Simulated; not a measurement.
The system is GaF.

```
Ga F
1.0
     0.00000    2.57696    2.57696
     2.57696    0.00000    2.57696
     2.57696    2.57696    0.00000
Ga F
1 1
Cartesian
  1.2885 1.2885 1.2885
  0.0000 0.0000 0.0000
```

The cell was built by a generator and needn't be a form met in nature.

* Program: an electronic-structure code
* Task: relaxation of cell and atoms
* Functional: revPBE
* Dispersion: D3(BJ)
* Potentials or basis: built-in PAW
* Cutoff: 420 eV (not typed: the program's choice for these potentials)
* k mesh: 9 × 9 × 9
* Occupations: fermi-dirac, width 0.05 eV
* Spin: no spin polarisation

At the start: volume 17.11 Å³/atom.

Question: How do energy, volume and symmetry change on relaxing?

Answer: It ends after 11 steps and the volume is 24.70 Å³/atom (+44.3 %); space group F-43m (No. 216, to 0.05 Å).

Step by step:
```csv
step,energy change (eV),largest force (eV/Å),volume (Å³)
1,0.0000,0.0000,34.23
2,-0.3686,0.0000,39.53
3,-0.5021,0.0000,45.18
4,-0.5407,0.0000,47.60
5,-0.5410,0.0000,47.50
6,-0.7205,0.0000,47.50
7,-0.7438,0.0000,48.82
8,-0.7449,0.0000,49.19
9,-0.7447,0.0000,49.43
10,-0.7448,0.0000,49.40
11,-0.7484,0.0000,49.40
```

Final structure:
```
Ga F
1.0
     0.00000    2.91228    2.91228
     2.91228    0.00000    2.91228
     2.91228    2.91228    0.00000
Ga F
1 1
Direct
  0.25000 0.25000 0.25000
  0.00000 0.00000 0.00000
```

Caveat: the volume moved by over 15 %; the plane-wave basis is chosen anew once the cell has moved, so the energies of steps on either side of that aren't comparable; the PAW data sets come from PBE, with cores solved anew for the run's functional, which leaves a small shift of forces and pressure.

Cost: a run of the revPBE+D3(BJ) cell relaxation behind this (2 atoms in its input) took 16 s on 2 threads of Arm Neoverse V2, with a peak memory of 0.32 GiB. Command: `dft run input.yaml --threads 2 --pin off --max-ram 5632MiB --backend cpu --events-out ev --progress --plain --runs-dir out`. The host was shared with other jobs. The program was a development build.
